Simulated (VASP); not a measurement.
# YN in VASP: relaxation of the atoms with PBE

Aim: the relaxation of the atoms of YN with PBE.

Everything below comes from runs of VASP 6.6.1. Logs are shortened: lines on timing, memory, paths and dates and some standing lists are left out, and cuts for length are marked.

**1. The slab as given**

The cell holds a slab with vacuum, 8 atoms: a = 3.467 Å, b = 3.467 Å, c = 21.355 Å, α = 90.00°, β = 90.00°, γ = 90.00°.

The cell was built by a generator and needn't be a form met in nature.

**2. Relaxation of the atoms, PBE**

File INCAR:

```
SYSTEM = YN
PREC = Accurate
ENCUT = 700
EDIFF = 1E-6
ISMEAR = 0
SIGMA = 0.03
LREAL = .FALSE.
LASPH = .TRUE.
NELM = 120
ALGO = Normal
ISIF = 2
LWAVE = .FALSE.
LCHARG = .FALSE.
LDIPOL = .TRUE.
IDIPOL = 3
DIPOL = 0.5 0.5 0.500
GGA = PE
IBRION = 2
NSW = 90
EDIFFG = -0.01
KPAR = 2
```

File KPOINTS:

```
regular mesh
0
G
  7 7 1
  0 0 0
```

File POSCAR:

```
YN
1.0
    3.4672556800      0.0000000000      0.0000000000
    0.0000000000      3.4672556800      0.0000000000
    0.0000000000      0.0000000000     21.3551600000
Y N
4 4
Direct
    0.0000000000      0.0000000000      0.3277896300
    0.5000000000      0.5000000000      0.4425965400
    0.0000000000      0.0000000000      0.5574034600
    0.5000000000      0.5000000000      0.6722103700
    0.5000000000      0.5000000000      0.3277896300
    0.0000000000      0.0000000000      0.4425965400
    0.5000000000      0.5000000000      0.5574034600
    0.0000000000      0.0000000000      0.6722103700
```

Potentials or basis: VASP PAW PBE potentials, release 64 (Y_sv, N).

Started as:

```console
$ cat potpaw_PBE.64/Y_sv/POTCAR potpaw_PBE.64/N/POTCAR > POTCAR
$ mpirun -np 2 vasp_std > vasp.out
```

OUTCAR:

```text
SYSTEM = YN
   PREC = Accurate
   ENCUT = 700
   EDIFF = 1E-6
   ISMEAR = 0
   LREAL = .FALSE.
   LASPH = .TRUE.
   NELM = 120
   ISIF = 2
   GGA = PE
   IBRION = 2
   NSW = 90
   EDIFFG = -0.01

 ion  position               nearest neighbor table
   1  0.000  0.000  0.328-   6 2.45   5 2.45   5 2.45   5 2.45   5 2.45   2 3.47   2 3.47   2 3.47
                             2 3.47
   2  0.500  0.500  0.443-   5 2.45   6 2.45   6 2.45   6 2.45   6 2.45   7 2.45   1 3.47   1 3.47
                             1 3.47   1 3.47   3 3.47   3 3.47   3 3.47   3 3.47
   3  0.000  0.000  0.557-   8 2.45   7 2.45   7 2.45   7 2.45   7 2.45   6 2.45   4 3.47   4 3.47
                             4 3.47   4 3.47   2 3.47   2 3.47   2 3.47   2 3.47
   4  0.500  0.500  0.672-   7 2.45   8 2.45   8 2.45   8 2.45   8 2.45   3 3.47   3 3.47   3 3.47
                             3 3.47
   5  0.500  0.500  0.328-   2 2.45   1 2.45   1 2.45   1 2.45   1 2.45
   6  0.000  0.000  0.443-   1 2.45   2 2.45   2 2.45   2 2.45   2 2.45   3 2.45
   7  0.500  0.500  0.557-   4 2.45   3 2.45   3 2.45   3 2.45   3 2.45   2 2.45
   8  0.000  0.000  0.672-   3 2.45   4 2.45   4 2.45   4 2.45   4 2.45

  LATTYP: Found a simple tetragonal cell.
 ALAT       =     3.4672556800
 C/A-ratio  =     6.1590958299

  Lattice vectors:

 A1 = (   3.4672556800,   0.0000000000,   0.0000000000)
 A2 = (   0.0000000000,   3.4672556800,   0.0000000000)
 A3 = (   0.0000000000,   0.0000000000,  21.3551600000)

Analysis of symmetry for initial positions (statically):
=====================================================================
 Subroutine PRICEL returns:
 Original cell was already a primitive cell.

 Routine SETGRP: Setting up the symmetry group for a
 simple tetragonal supercell.

 Subroutine GETGRP returns: Found 16 space group operations
 (whereof  8 operations were pure point group operations)
 out of a pool of 16 trial point group operations.

The static configuration has the point symmetry C_4v.
 The point group associated with its full space group is D_4h.

Analysis of symmetry for dynamics (positions and initial velocities):
=====================================================================
 Subroutine PRICEL returns:
 Original cell was already a primitive cell.

 Routine SETGRP: Setting up the symmetry group for a
 simple tetragonal supercell.

 Subroutine GETGRP returns: Found 16 space group operations
 (whereof  8 operations were pure point group operations)
 out of a pool of 16 trial point group operations.

The dynamic configuration has the point symmetry C_4v.
 The point group associated with its full space group is D_4h.

 Subroutine INISYM returns: Found 16 space group operations
 (whereof  8 operations are pure point group operations),
 and found     1 'primitive' translations

----------------------------------------------------------------------------------------

                                     Primitive cell

  volume of cell :     256.7288

  direct lattice vectors                    reciprocal lattice vectors
     3.467255680  0.000000000  0.000000000     0.288412535  0.000000000  0.000000000
     0.000000000  3.467255680  0.000000000     0.000000000  0.288412535  0.000000000
     0.000000000  0.000000000 21.355160000     0.000000000  0.000000000  0.046827090

  length of vectors
     3.467255680  3.467255680 21.355160000     0.288412535  0.288412535  0.046827090

  position of ions in fractional coordinates (direct lattice)
     0.000000000  0.000000000  0.327789630
     0.500000000  0.500000000  0.442596540
     0.000000000  0.000000000  0.557403460
     0.500000000  0.500000000  0.672210370
     0.500000000  0.500000000  0.327789630
     0.000000000  0.000000000  0.442596540
     0.500000000  0.500000000  0.557403460
     0.000000000  0.000000000  0.672210370

  ion indices of the primitive-cell ions
   primitive index   ion index
                 1           1
                 2           2
[... 57 lines left out ...]
   ISPIN  =      1    spin polarized calculation?
   LNONCOLLINEAR =      F non collinear calculations
   LSORBIT =      F    spin-orbit coupling
   LASPH  =      T    aspherical Exc in radial PAW
   ENCUT  =  700.0 eV  51.45 Ry    7.17 a.u.   7.48  7.48 46.07*2*pi/ulx,y,z
   NELM   =    120;   NELMIN=  2; NELMDL= -5     # of ELM steps
   EDIFF  = 0.1E-05   stopping-criterion for ELM
   LREAL  =      F    real-space projection
   EDIFFG = -.1E-01   stopping-criterion for IOM
   NSW    =     90    number of steps for IOM
   IBRION =      2    ionic relax: 0-MD 1-quasi-New 2-CG
   NFREE  =      1    steps in history (QN), initial steepest desc. (CG)
   ISIF   =      2    stress and relaxation
   ISYM   =      2    0-nonsym 1-usesym 2-fastsym
   POTIM  = 0.5000    time-step for ionic-motion
   TEBEG  =    0.0;   TEEND  =   0.0 temperature during run
   PSTRESS=    0.0 pullay stress
   NELECT =      64.0000    total number of electrons
   NUPDOWN=      -1.0000    fix difference up-down
   EMIN   =  10.00;   EMAX   =-10.00  energy-range for DOS
   EFERMI =   0.00;   METHOD = LEGACY
   ISMEAR =     0;   SIGMA  =   0.03  broadening in eV -4-tet -1-fermi 0-gaus
   EFERMI_NEDOS =   21; number of points for ismear=-14 and -15
   IALGO  =     38    algorithm
   IMIX   =      4    mixing-type and parameters
     AMIX     =   0.40;   BMIX     =  1.00
     AMIX_MAG =   1.60;   BMIX_MAG =  1.00
  volume/ion in A,a.u.               =      32.09       216.56
  Fermi-wavevector in a.u.,A,eV,Ry     =   1.030331  1.947043 14.443691  1.061581
  Thomas-Fermi vector in A             =   2.164423
   LORBIT       =      0    0 simple, 1 ext, 2 COOP (PROOUT), +10 PAW based schemes
   GGA     = PE    functional components
   LHFCALC =     F    Hartree Fock is set to
   AEXX    =    0.0000 exact exchange contribution
   IVDW    =     0    specifies the selected vdW correction
   LEPSILON=     F    determine dielectric tensor
   LRPA    =     F    only Hartree local field effects (RPA)
 conjugate gradient relaxation of ions
 non-spin polarized calculation
 Gauss-broadening in eV      SIGMA  =   0.03
  energy-cutoff  :      700.00
  volume of cell :      256.73
 maximum number of plane-waves:     10867
 NGX is ok and might be reduce to    30
   NGX = 15   NGY = 15   NGZ = 93

--------------------------------------- Ionic step        1  -------------------------------------------

 number of electron      64.0000005 magnetization

 Free energy of the ion-electron system (eV)
  ---------------------------------------------------
  ext. energy  EPLUGINS =         0.00000000
  ---------------------------------------------------
  free energy    TOTEN  =       -71.37432778 eV

  energy without entropy =      -71.37432778  energy(sigma->0) =      -71.37432778

------------------------ aborting loop because EDIFF is reached ----------------------------------------

  FORCE on cell =-STRESS in cart. coord.  units (eV):
  Direction    XX          YY          ZZ          XY          YZ          ZX
  --------------------------------------------------------------------------------------
  -------------------------------------------------------------------------------------
  Total       -4.6494400     -4.6494400     -3.3291050      0.0000000      0.0000000     -0.0000000
  in kB      -29.0159415    -29.0159415    -20.7760752      0.0000000      0.0000000     -0.0000000
  external PRESSURE =     -26.2693194 kB  Pullay stress =       0.0000000 kB
[... 107 lines left out ...]
  FREE ENERGIE OF THE ION-ELECTRON SYSTEM (eV)
  ---------------------------------------------------
  free  energy   TOTEN  =       -71.4350460739 eV

  energy  without entropy=      -71.4350460739  energy(sigma->0) =      -71.43504607

[... ionic steps 4 to 8 ...]

--------------------------------------- Ionic step        9  -------------------------------------------

 number of electron      64.0000008 magnetization

------------------------ aborting loop because EDIFF is reached ----------------------------------------
[... 37 lines left out ...]
--------------------------------------- Ionic step       10  -------------------------------------------

 number of electron      64.0000009 magnetization

 dipolmoment           0.000000      0.000000      0.000000 electrons x Angstroem

------------------------ aborting loop because EDIFF is reached ----------------------------------------

  FORCE on cell =-STRESS in cart. coord.  units (eV):
  Direction    XX          YY          ZZ          XY          YZ          ZX
  --------------------------------------------------------------------------------------
  -------------------------------------------------------------------------------------
  Total       -3.6014779     -3.6014779     -0.1773498      0.0000000      0.0000000      0.0000000
  in kB      -22.4758831    -22.4758831     -1.1067938      0.0000000      0.0000000      0.0000000
  external PRESSURE =     -15.3528533 kB  Pullay stress =       0.0000000 kB
[... 29 lines left out ...]
--------------------------------------- Ionic step       11  -------------------------------------------

 number of electron      64.0000008 magnetization

 dipolmoment           0.000000      0.000000     -0.000000 electrons x Angstroem

 Free energy of the ion-electron system (eV)
  ---------------------------------------------------
  ext. energy  EPLUGINS =         0.00000000
  ---------------------------------------------------
  free energy    TOTEN  =       -71.45104213 eV

  energy without entropy =      -71.45104213  energy(sigma->0) =      -71.45104213

 E-fermi :   0.3729     XC(G=0):  -5.8979

 val. band max:        0.2356873248   @ k =   0.0000   0.0000   0.0000
 cond. band min:       0.5150080429   @ k =   0.0000   0.0000   0.0000
 fundamental gap:      0.2793207181
 Fermi energy:         0.3729036044

 k-point     1 :       0.0000    0.0000    0.0000
  band No.  band energies     occupation
      1     -41.0491      2.00000
      2     -41.0485      2.00000
      3     -40.6072      2.00000
      4     -40.5333      2.00000
      5     -21.4039      2.00000
      6     -21.3855      2.00000
[... 399 lines left out ...]
     37       4.5094      0.00000
     38       4.5354      0.00000

------------------------ aborting loop because EDIFF is reached ----------------------------------------

 vacuum level on the upper side and lower side of the slab       (xc-potential included)        -0.165        -0.165

  FORCE on cell =-STRESS in cart. coord.  units (eV):
  Direction    XX          YY          ZZ          XY          YZ          ZX
  --------------------------------------------------------------------------------------
  -------------------------------------------------------------------------------------
  Total       -3.5836987     -3.5836987     -0.1238540      0.0000000     -0.0000000     -0.0000000
  in kB      -22.3649279    -22.3649279     -0.7729404      0.0000000     -0.0000000     -0.0000000
  external PRESSURE =     -15.1675988 kB  Pullay stress =       0.0000000 kB
[... 23 lines left out ...]
  FREE ENERGIE OF THE ION-ELECTRON SYSTEM (eV)
  ---------------------------------------------------
  free  energy   TOTEN  =       -71.4510421320 eV

  energy  without entropy=      -71.4510421320  energy(sigma->0) =      -71.45104213

 reached required accuracy - stopping structural energy minimisation

 vacuum level on the upper side and lower side of the slab         3.255         3.255
```

It took 9.9 min on 2 MPI ranks of Intel Xeon Platinum 8375C at 2.90GHz (Ice Lake), shared host; peak memory 0.55 GiB.

Results:

```yaml
Free_energy: -71.4510 eV
Energy_gained_by_relaxing: 9.6 meV/atom
Ionic_steps: 11
Largest_force_after_relaxing: 0.009 eV/Å
Band_gap_on_the_k_mesh: 0.28 eV, direct
```

Forces in eV/Å, atoms in the order of the input:
```
Y    0.000  0.000  0.001
Y    0.000  0.000 -0.009
Y    0.000  0.000  0.009
Y    0.000  0.000 -0.001
N    0.000  0.000  0.004
N    0.000  0.000  0.004
N    0.000  0.000 -0.004
N    0.000  0.000 -0.004
```

The path:
| step | energy change (eV) | largest force (eV/Å) | pressure (GPa) |
| --- | --- | --- | --- |
| 1 | 0.0000 | 0.5030 | -2.63 |
| 2 | -0.0354 | 0.3311 | -2.48 |
| 3 | -0.0607 | 0.2647 | -2.12 |
| 4 | -0.0687 | 0.1687 | -1.88 |
| 5 | -0.0689 | 0.1253 | -1.91 |
| 6 | -0.0717 | 0.0984 | -1.83 |
| 7 | -0.0760 | 0.0631 | -1.59 |
| 8 | -0.0762 | 0.0637 | -1.54 |
| 9 | -0.0764 | 0.0585 | -1.53 |
| 10 | -0.0767 | 0.0199 | -1.54 |
| 11 | -0.0767 | 0.0088 | -1.52 |

Final structure:
```cif
data_structure
_symmetry_space_group_name_H-M 'P 1'
_symmetry_Int_Tables_number 1
_cell_length_a 3.4673
_cell_length_b 3.4673
_cell_length_c 21.3552
_cell_angle_alpha 90.000
_cell_angle_beta 90.000
_cell_angle_gamma 90.000
_cell_volume 256.73
loop_
_atom_site_label
_atom_site_type_symbol
_atom_site_fract_x
_atom_site_fract_y
_atom_site_fract_z
_atom_site_occupancy
Y1 Y 0.00000 0.00000 0.33070 1
Y2 Y 0.50000 0.50000 0.44244 1
Y3 Y 0.00000 0.00000 0.55756 1
Y4 Y 0.50000 0.50000 0.66930 1
N1 N 0.50000 0.50000 0.33263 1
N2 N 0.00000 0.00000 0.44116 1
N3 N 0.50000 0.50000 0.55884 1
N4 N 0.00000 0.00000 0.66737 1
```

Levels at points of the mesh, in eV from the valence-band top:
```
           k point  band 29  band 30  band 31  band 32  band 33  band 34  band 35  band 36
(0.00, 0.00, 0.00)    -0.17    -0.17     0.00     0.00     0.28     0.86     1.63     1.84
```
